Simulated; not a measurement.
## Bi6IrPd: from a trial structure to a relaxed crystal

The calculation used an electronic-structure code, DFT PBE, scalar-relativistic, plane waves, PAW. Cutoff 420 eV, Γ-centred k mesh, Gaussian smearing, no spin polarisation in the final step.

Bi6IrPd was placed on the sites of a reported ZrTiF6 cell (Fm-3m, No. 225), with Ir in place of Zr, Pd in place of Ti, Bi in place of F, at a guessed volume.

```
CELL_PARAMETERS angstrom
0.00000 5.22897 5.22897
5.22897 0.00000 5.22897
5.22897 5.22897 0.00000
ATOMIC_POSITIONS crystal
Bi 0.24318 0.24318 0.75682
Bi 0.75682 0.75682 0.24318
Bi 0.75682 0.24318 0.24318
Bi 0.24318 0.75682 0.75682
Bi 0.24318 0.75682 0.24318
Bi 0.75682 0.24318 0.75682
Pd 0.50000 0.50000 0.50000
Ir 0.00000 0.00000 0.00000
```

Cell and atoms relax at zero pressure; the relaxation can't lower the symmetry of the start. After a coarse first stage the cell is made exact in the group found at 0.06 Å.

Energies over the elements count from the elements' standard structures at the same level, with no empirical corrections.

**Question.** Which crystal results?

**Answer.** It keeps Fm-3m (No. 225). Conventional cell: a = 10.883 Å. Bi is coordinated by 1 Ir at 2.70 Å and 1 Pd at 2.74 Å; around Pd lie 6 Bi at 2.74 Å; Ir has 6 Bi at 2.70 Å.

Space group Fm-3m (No. 225). a = 10.883 Å, b = 10.883 Å, c = 10.883 Å, α = 90.00°, β = 90.00°, γ = 90.00°
```
atom site symmetry x y z
  Bi   24e      4m.m  0.5000  0.0000  0.7479
  Pd    4b m-3m  0.5000  0.0000  0.0000
  Ir    4a m-3m  0.0000  0.0000  0.0000
```

**Question.** What are its volume, energy, density and gap?

**Answer.** The volume per atom is 40.28 Å³ and the density is 8.00 g/cm³. The energy over the elements is 0.53 eV/atom and the gap on the 6×6×6 mesh is 0 eV (a metal).

The final run used a 6×6×6 mesh on its 8-atom cell and 0.10 eV smearing. For metals, differences of a few meV/atom aren't resolved. Spin–orbit coupling is left out. A structure relaxed within its symmetry needn't be a true minimum.

Cost: 3 runs of about 2.9 core-minutes in all, on Arm Neoverse V2 (shared hosts).